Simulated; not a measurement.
# Nb2N: the cost of one run

Program: an electronic-structure code. Level of theory: DFT PBE, scalar-relativistic, plane waves, PAW. These are calculated values, not measurements.

72 further runs of the same task are left out: 1 that didn't finish, 71 set aside as unsound or not needed.

**1. The structure to begin with**

It takes space group P-3m1 (No. 164, trigonal). Conventional cell: a = 3.141 Å, b = 3.141 Å, c = 4.846 Å, α = 90.00°, β = 90.00°, γ = 120.00°. Around Nb (site symmetry 3m) lie 3 N at 2.17 Å. Around N (site symmetry -3m) lie 6 Nb at 2.17 Å.

As a file:

```cif
data_structure
_symmetry_space_group_name_H-M 'P-3m1'
_symmetry_Int_Tables_number 164
_cell_length_a 3.1410
_cell_length_b 3.1410
_cell_length_c 4.8459
_cell_angle_alpha 90.000
_cell_angle_beta 90.000
_cell_angle_gamma 120.000
_cell_volume 41.40
loop_
_atom_site_label
_atom_site_type_symbol
_atom_site_symmetry_multiplicity
_atom_site_Wyckoff_symbol
_atom_site_fract_x
_atom_site_fract_y
_atom_site_fract_z
_atom_site_occupancy
Nb1 Nb 2 d 0.66667 0.33333 0.25337 1
N1 N 1 b 0.00000 0.00000 0.50000 1
```

It goes back to an entry of the Materials Project, which need not be the stable form.

It is the result of an earlier relaxation at this level (volume 13.80 Å³/atom; gap on the mesh: none (metal)).

**2. The scan**

The energy is mapped over the lattice constants a and c of the conventional cell.

The axes are (1) lattice constant a (and b): 11 values from 2.921 to 3.361 Å; (2) lattice constant c: 11 values from 4.604 to 5.088 Å.

Nothing else is relaxed (fractional coordinates fixed). Energies count from the relaxed crystal. Points are written as (first, second).

**3. Point (3.185 Å, 4.604 Å)**

input.yaml

```yaml
crystal:
  lattice:
    - [3.1849, 0.0, 0.0]
    - [-1.59245, 2.7582043085, 0.0]
    - [0.0, 0.0, 4.6036]
  atoms:
    - { symbol: Nb, position: [0.6666666667, 0.3333333333, 0.2533698417] }
    - { symbol: Nb, position: [0.3333333333, 0.6666666667, 0.7466301583] }
    - { symbol: "N", position: [0.0, 0.0, 0.5] }
basis:
  ecutwfc: 520.0
kpoints:
  mp_grid: { grid: [15, 15, 8] }
hamiltonian:
  xc: pbe
scf:
  occupations: { method: gaussian, width: 0.15 }
output:
  forces: true
  stress: true
  eigenvalues: true
```

Run with:

```console
$ dft run input.yaml --threads 2 --pin off --max-ram 4096MiB --backend cpu --events-out ev --progress --plain --runs-dir out
```

Q: Estimate wall time and peak memory on 2 threads of Intel Xeon Platinum 8259CL at 2.50GHz (Skylake/Cascade Lake), shared host.

About 4.3 s, with a peak of 0.5 GiB.
